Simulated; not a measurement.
Free-standing sheet of TaTeS (a trial structure of the 1T type), relaxed with PBE+D3(BJ):

```yaml
crystal:
  lattice:
    - [3.49646, 0.00000, 0.00000]
    - [-1.74823, 3.02802, 0.00000]
    - [0.00000, 0.00000, 32.00000]
  periodic: [true, true, false]
  atoms:
    - { symbol: Ta, position: [0.00000, 0.00000, 0.50552] }
    - { symbol: S, position: [0.33333, 0.66667, 0.54973] }
    - { symbol: Te, position: [0.66667, 0.33333, 0.44474] }
```

The calculation used an electronic-structure code, DFT PBE+D3(BJ), scalar-relativistic, plane waves, PAW. Plane waves to 420 eV, a k mesh through Γ of 15×15×1 on the computed 3-atom cell and Gaussian smearing (0.10 eV); no spin polarisation. The sheet is isolated along c (Coulomb cut-off).

| Property | Result |
| --- | --- |
| Band gap on the sampled k points | none (metal) |
| Work function | 4.97 eV (top face), 4.13 eV (bottom face) |

Q: What does r2SCAN give at the same atoms (15×15×1 mesh, 500 eV)?

A: Band gap on the sampled k points none (metal); work function 5.06 eV (top face), 4.19 eV (bottom face).

Spin-orbit coupling is left out, which matters for the bands of heavy elements. Spin polarisation was left out, and a magnetic state may lie lower.

Wall time of the runs with 3 atoms in the input: r2SCAN single point, 75 s; PBE+D3(BJ) single point, 2.3 min. They ran on one thread (processor not recorded). This isn't a like-for-like benchmark. The program was a development build.
